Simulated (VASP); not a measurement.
# AlGaN2 (Pna2_1) in VASP: phonons with PBE

Aim: the phonons of AlGaN2 with PBE.

Program: VASP 6.6.1. These are calculated values, not measurements. Logs are shortened: lines on timing, memory, paths and dates and some standing lists are left out, and cuts for length are marked.

## Step 1: The crystal as given

It takes space group Pna2_1 (No. 33, orthorhombic). The conventional cell has a = 5.493 Å, b = 6.339 Å, c = 5.142 Å, α = 90.00°, β = 90.00°, γ = 90.00°. Al (site symmetry 1) has 4 N at 1.90 to 1.91 Å as nearest neighbours. Around Ga (site symmetry 1) lie 4 N at 1.97 to 1.98 Å. Around N (site symmetry 1) lie 2 Al at 1.90 Å and 2 Ga at 1.97 to 1.98 Å. Around N (site symmetry 1) lie 2 Al at 1.90 to 1.91 Å and 2 Ga at 1.97 Å.

The cell was built by a generator and needn't be a form met in nature.

## Step 2: Phonons, PBE

Contents of POSCAR:

```
AlGaN2
1.0
    5.4934000000      0.0000000000      0.0000000000
    0.0000000000      6.3391900000      0.0000000000
    0.0000000000      0.0000000000      5.1417100000
Al Ga N
4 4 8
Direct
    0.5821570000      0.1251200000      0.0007600000
    0.0821570000      0.3748800000      0.0007600000
    0.9178430000      0.6251200000      0.5007600000
    0.4178430000      0.8748800000      0.5007600000
    0.5851150000      0.6247220000      0.0010480000
    0.4148850000      0.3752780000      0.5010480000
    0.9148850000      0.1247220000      0.5010480000
    0.0851150000      0.8752780000      0.0010480000
    0.9112350000      0.1311620000      0.8864110000
    0.4225220000      0.8809820000      0.8717550000
    0.4112350000      0.3688380000      0.8864110000
    0.9225220000      0.6190180000      0.8717550000
    0.5887650000      0.6311620000      0.3864110000
    0.0774780000      0.3809820000      0.3717550000
    0.0887650000      0.8688380000      0.3864110000
    0.5774780000      0.1190180000      0.3717550000
```

Contents of INCAR.step1:

```
PREC = Accurate
ENCUT = 520
EDIFF = 1E-8
ISMEAR = 0
SIGMA = 0.03
LREAL = False
LASPH = True
NELM = 60
ALGO = Fast
ISIF = 3
LWAVE = False
LCHARG = False
GGA = PE
KPAR = 8
IBRION = 2
NSW = 40
EDIFFG = -0.002
```

Contents of INCAR.step2:

```
PREC = Accurate
ENCUT = 520
EDIFF = 1E-8
ISMEAR = 0
SIGMA = 0.03
LREAL = False
LASPH = True
NELM = 60
ALGO = Fast
ISIF = 2
LWAVE = False
LCHARG = False
GGA = PE
KPAR = 8
IBRION = 6
NFREE = 2
POTIM = 0.015
NSW = 1
```

Contents of KPOINTS:

```
regular mesh
0
Gamma
  6 4 6
```

Potentials or basis: VASP PAW PBE potentials, release 64 (Al, Ga_d, N).

Launch:

```bash
> cat potpaw_PBE.64/Al/POTCAR potpaw_PBE.64/Ga_d/POTCAR potpaw_PBE.64/N/POTCAR > POTCAR
> cp INCAR.step1 INCAR
> mpirun -np 8 vasp_std > vasp.out
> cp CONTCAR POSCAR
> cp INCAR.step2 INCAR
> mpirun -np 8 vasp_std > vasp.out
```

OUTCAR:

```text
PREC = Accurate
   ENCUT = 520
   EDIFF = 1E-8
   ISMEAR = 0
   LREAL = False
   LASPH = True
   NELM = 60
   ISIF = 2
   GGA = PE
   IBRION = 6
   NFREE = 2
   POTIM = 0.015
   NSW = 1

 ion  position               nearest neighbor table
   1  0.582  0.125  0.001-  10 1.90  11 1.90   9 1.90  16 1.91   4 3.15   4 3.15   2 3.17   2 3.17

   2  0.082  0.375  0.001-  12 1.90   9 1.90  11 1.90  14 1.91   3 3.15   3 3.15   1 3.17   1 3.17

   3  0.918  0.625  0.501-  14 1.90  15 1.90  13 1.90  12 1.91   2 3.15   2 3.15   4 3.17   4 3.17

   4  0.418  0.875  0.501-  16 1.90  13 1.90  15 1.90  10 1.91   1 3.15   1 3.15   3 3.17   3 3.17

   5  0.585  0.625  0.001-  12 1.97  10 1.97  11 1.97  13 1.98
   6  0.415  0.375  0.501-  14 1.97  16 1.97  13 1.97  11 1.98
   7  0.915  0.125  0.501-  16 1.97  14 1.97  15 1.97   9 1.98
   8  0.085  0.875  0.001-  10 1.97  12 1.97   9 1.97  15 1.98
   9  0.911  0.131  0.886-   2 1.90   1 1.90   8 1.97   7 1.98
  10  0.422  0.881  0.872-   1 1.90   4 1.91   8 1.97   5 1.97
  11  0.411  0.369  0.886-   1 1.90   2 1.90   5 1.97   6 1.98
  12  0.922  0.619  0.872-   2 1.90   3 1.91   5 1.97   8 1.97
  13  0.589  0.631  0.386-   4 1.90   3 1.90   6 1.97   5 1.98
  14  0.078  0.381  0.372-   3 1.90   2 1.91   6 1.97   7 1.97
  15  0.089  0.869  0.386-   3 1.90   4 1.90   7 1.97   8 1.98
  16  0.578  0.119  0.372-   4 1.90   1 1.91   7 1.97   6 1.97

  LATTYP: Found a simple orthorhombic cell.
 ALAT       =     5.1417020141
 B/A-ratio  =     1.0684669881
 C/A-ratio  =     1.2328167564

  Lattice vectors:

 A1 = (   0.0000000000,   0.0000000000,   5.1417020141)
 A2 = (   5.4937388646,   0.0000000000,   0.0000000000)
 A3 = (   0.0000000000,   6.3387763991,   0.0000000000)

Analysis of symmetry for initial positions (statically):
=====================================================================
 Subroutine PRICEL returns:
 Original cell was already a primitive cell.

 Routine SETGRP: Setting up the symmetry group for a
 simple orthorhombic supercell.

 Subroutine GETGRP returns: Found  4 space group operations
 (whereof  1 operations were pure point group operations)
 out of a pool of  8 trial point group operations.

The static configuration has the point symmetry C_1 .
 The point group associated with its full space group is C_2v.

Analysis of symmetry for dynamics (positions and initial velocities):
=====================================================================
 Subroutine PRICEL returns:
 Original cell was already a primitive cell.

 Routine SETGRP: Setting up the symmetry group for a
 simple orthorhombic supercell.

 Subroutine GETGRP returns: Found  4 space group operations
 (whereof  1 operations were pure point group operations)
 out of a pool of  8 trial point group operations.

The dynamic configuration has the point symmetry C_1 .
 The point group associated with its full space group is C_2v.

 Subroutine INISYM returns: Found  4 space group operations
 (whereof  1 operations are pure point group operations),
 and found     1 'primitive' translations

----------------------------------------------------------------------------------------

                                     Primitive cell

  volume of cell :     179.0525

  direct lattice vectors                    reciprocal lattice vectors
     5.493738865  0.000000000  0.000000000     0.182025397  0.000000000  0.000000000
     0.000000000  6.338776399  0.000000000     0.000000000  0.157759154  0.000000000
     0.000000000  0.000000000  5.141702014     0.000000000  0.000000000  0.194488128

  length of vectors
     5.493738865  6.338776399  5.141702014     0.182025397  0.157759154  0.194488128

  position of ions in fractional coordinates (direct lattice)
     0.582149137  0.125132557  0.000733003
     0.082149137  0.374867443  0.000733003
     0.917850863  0.625132557  0.500733003
     0.417850863  0.874867443  0.500733003
     0.585015426  0.624763340  0.001086627
     0.414984574  0.375236660  0.501086627
[... 8 lines left out ...]
     0.088787455  0.868867185  0.386403796
     0.577619917  0.118988444  0.371750573

  ion indices of the primitive-cell ions
   primitive index   ion index
[... 85 lines left out ...]
   LASPH  =      T    aspherical Exc in radial PAW
   ENCUT  =  520.0 eV  38.22 Ry    6.18 a.u.  10.21 11.79  9.56*2*pi/ulx,y,z
   NELM   =     60;   NELMIN=  2; NELMDL=  0     # of ELM steps
   EDIFF  = 0.1E-07   stopping-criterion for ELM
   LREAL  =      F    real-space projection
   EDIFFG = 0.1E-06   stopping-criterion for IOM
   NSW    =    229    number of steps for IOM
   IBRION =      6    ionic relax: 0-MD 1-quasi-New 2-CG
   NFREE  =      2    steps in history (QN), initial steepest desc. (CG)
   ISIF   =      2    stress and relaxation
   ISYM   =      2    0-nonsym 1-usesym 2-fastsym
   POTIM  = 0.0150    time-step for ionic-motion
   TEBEG  =    0.0;   TEEND  =   0.0 temperature during run
   PSTRESS=    0.0 pullay stress
   NELECT =     104.0000    total number of electrons
   NUPDOWN=      -1.0000    fix difference up-down
   EMIN   =  10.00;   EMAX   =-10.00  energy-range for DOS
   EFERMI =   0.00;   METHOD = LEGACY
   ISMEAR =     0;   SIGMA  =   0.03  broadening in eV -4-tet -1-fermi 0-gaus
   EFERMI_NEDOS =   21; number of points for ismear=-14 and -15
   IALGO  =     68    algorithm
   IMIX   =      4    mixing-type and parameters
     AMIX     =   0.40;   BMIX     =  1.00
     AMIX_MAG =   1.60;   BMIX_MAG =  1.00
  volume/ion in A,a.u.               =      11.19        75.52
  Fermi-wavevector in a.u.,A,eV,Ry     =   1.365922  2.581218 25.384965  1.865742
  Thomas-Fermi vector in A             =   2.492108
   LORBIT       =      0    0 simple, 1 ext, 2 COOP (PROOUT), +10 PAW based schemes
   GGA     = PE    functional components
   LHFCALC =     F    Hartree Fock is set to
   AEXX    =    0.0000 exact exchange contribution
   IVDW    =     0    specifies the selected vdW correction
   LEPSILON=     F    determine dielectric tensor
   LRPA    =     F    only Hartree local field effects (RPA)
 finite differences with symmetry
 non-spin polarized calculation
 RMM-DIIS sequential band-by-band and
 Gauss-broadening in eV      SIGMA  =   0.03
  energy-cutoff  :      520.00
  volume of cell :      179.05
 maximum number of plane-waves:      4860
 NGX is ok and might be reduce to    42
   NGX = 21   NGY = 23   NGZ = 19

--------------------------------------- Ionic step        1  -------------------------------------------

 number of electron     104.0000002 magnetization

 Free energy of the ion-electron system (eV)
  ---------------------------------------------------
  ext. energy  EPLUGINS =         0.00000000
  ---------------------------------------------------
  free energy    TOTEN  =      -108.16782504 eV

  energy without entropy =     -108.16782504  energy(sigma->0) =     -108.16782504

------------------------ aborting loop because EDIFF is reached ----------------------------------------

  FORCE on cell =-STRESS in cart. coord.  units (eV):
  Direction    XX          YY          ZZ          XY          YZ          ZX
  --------------------------------------------------------------------------------------
  -------------------------------------------------------------------------------------
  Total       -0.0060979     -0.0017975     -0.0026371      0.0000000      0.0000000      0.0000000
  in kB       -0.0545644     -0.0160838     -0.0235971      0.0000000      0.0000000      0.0000000
  external PRESSURE =      -0.0314151 kB  Pullay stress =       0.0000000 kB
[... 131 lines left out ...]
  FREE ENERGIE OF THE ION-ELECTRON SYSTEM (eV)
  ---------------------------------------------------
  free  energy   TOTEN  =      -108.1656010585 eV

  energy  without entropy=     -108.1656010585  energy(sigma->0) =     -108.16560106

[... ionic steps 4 to 22 ...]

--------------------------------------- Ionic step       23  -------------------------------------------

 number of electron     104.0000002 magnetization

------------------------ aborting loop because EDIFF is reached ----------------------------------------
[... 95 lines left out ...]
--------------------------------------- Ionic step       25  -------------------------------------------

 number of electron     104.0000003 magnetization

 Free energy of the ion-electron system (eV)
  ---------------------------------------------------
  ext. energy  EPLUGINS =         0.00000000
  ---------------------------------------------------
  free energy    TOTEN  =      -108.16566740 eV

  energy without entropy =     -108.16566740  energy(sigma->0) =     -108.16566740

 E-fermi :   5.5160     XC(G=0): -11.1978

 val. band max:        5.3796863309   @ k =   0.0000   0.0000   0.0000
 cond. band min:       8.2563666070   @ k =   0.0000   0.0000   0.0000
 fundamental gap:      2.8766802761
 Fermi energy:         5.5159661115

 k-point     1 :       0.0000    0.0000    0.0000
  band No.  band energies     occupation
      1      -9.9372      2.00000
      2      -8.9285      2.00000
      3      -8.9229      2.00000
      4      -8.6632      2.00000
      5      -8.6250      2.00000
      6      -8.6205      2.00000
[... 1549 lines left out ...]
     61      12.6553      0.00000
     62      12.7258      0.00000

 [... further k-points ...]

------------------------ aborting loop because EDIFF is reached ----------------------------------------

  FORCE on cell =-STRESS in cart. coord.  units (eV):
  Direction    XX          YY          ZZ          XY          YZ          ZX
  --------------------------------------------------------------------------------------
  -------------------------------------------------------------------------------------
  Total       -0.0759565     -0.0869727      0.1701649     -0.0111025      0.0002225     -0.0011987
  in kB       -0.6796655     -0.7782393      1.5226506     -0.0993460      0.0019906     -0.0107259
  external PRESSURE =       0.0215820 kB  Pullay stress =       0.0000000 kB
[... 31 lines left out ...]
  FREE ENERGIE OF THE ION-ELECTRON SYSTEM (eV)
  ---------------------------------------------------
  free  energy   TOTEN  =      -108.1656673963 eV

  energy  without entropy=     -108.1656673963  energy(sigma->0) =     -108.16566740

 INTERNAL STRAIN TENSORS FROM DISPLACED ATOMS
 ============================================

 INTERNAL STRAIN TENSOR FOR ION    1 for displacements in x,y,z  (eV/Angst):
          X           Y           Z          XY          YZ          ZX
  --------------------------------------------------------------------------------
  x     7.93525    -8.05691    -0.08997     0.55652    -0.39902    -5.04511
  y     0.25924    -0.12830    -0.27944    -7.56204    -4.98806    -0.13040
  z    -4.94520    -5.37578    10.66960    -0.36350    -0.56278    -0.38218
[... 8 lines left out ...]
 INTERNAL STRAIN TENSOR FOR ION   16 for displacements in x,y,z  (eV/Angst):
          X           Y           Z          XY          YZ          ZX
  --------------------------------------------------------------------------------
  x     8.10510    -8.45423    -0.05611    -0.10958     0.67395     4.69367
  y    -0.01132    -1.41907     0.06337    -8.79194     5.72614     0.61623
  z     4.72193     5.74528   -10.88119     0.74697    -0.00153    -0.09107

 Eigenvectors and eigenvalues of the dynamical matrix
   1 f  =   21.492108 THz   135.038898 2PiTHz  716.899559 cm-1    88.884177 meV
   2 f  =   21.366262 THz   134.248180 2PiTHz  712.701769 cm-1    88.363718 meV
   3 f  =   21.066314 THz   132.363555 2PiTHz  702.696599 cm-1    87.123235 meV
   4 f  =   20.603213 THz   129.453807 2PiTHz  687.249221 cm-1    85.208005 meV
   5 f  =   20.536245 THz   129.033032 2PiTHz  685.015392 cm-1    84.931046 meV
   6 f  =   20.498009 THz   128.792789 2PiTHz  683.739983 cm-1    84.772915 meV
[... 37 lines left out ...]
  44 f  =    4.778273 THz    30.022772 2PiTHz  159.386015 cm-1    19.761338 meV
  45 f  =    4.677393 THz    29.388928 2PiTHz  156.021042 cm-1    19.344135 meV
  46 f/i=    0.002975 THz     0.018690 2PiTHz    0.099223 cm-1     0.012302 meV
  47 f/i=    0.003242 THz     0.020371 2PiTHz    0.108147 cm-1     0.013409 meV
  48 f/i=    0.004828 THz     0.030337 2PiTHz    0.161054 cm-1     0.019968 meV

 ELASTIC MODULI CONTR FROM IONIC RELAXATION (kBar)
 Direction    XX          YY          ZZ          XY          YZ          ZX
 --------------------------------------------------------------------------------
 XX        -559.2106    270.5989    284.5686      0.0000      0.0000      0.0000
 YY         270.5989   -557.1928    283.6143     -0.0000      0.0000     -0.0000
 ZZ         284.5686    283.6143   -570.5336     -0.0000     -0.0000     -0.0000
 XY           0.0000     -0.0000      0.0000   -418.1507      0.0000      0.0000
 YZ           0.0000      0.0000     -0.0000      0.0000   -137.3042     -0.0000
 ZX           0.0000      0.0000     -0.0000      0.0000     -0.0000   -134.2852
 --------------------------------------------------------------------------------
```

Wall time 47 min (8 MPI ranks of Intel Xeon Platinum 8559C (Emerald Rapids), shared host); peak memory 1.1 GiB.

Results:

```
Highest phonon frequency at Γ, LO-TO splitting left out : 717 cm⁻¹
```

Phonon frequencies in cm⁻¹ (negative: imaginary):
```tsv
q point	frequencies
(0.000, 0.000, 0.000)	0 0 0 156 159 164 176 204 211 213 232 249 272 287 294 304 338 356 357 408 414 434 444 445 537 545 552 552 572 573 575 600 601 611 613 613 628 652 656 664 670 671 684 685 687 703 713 717
```
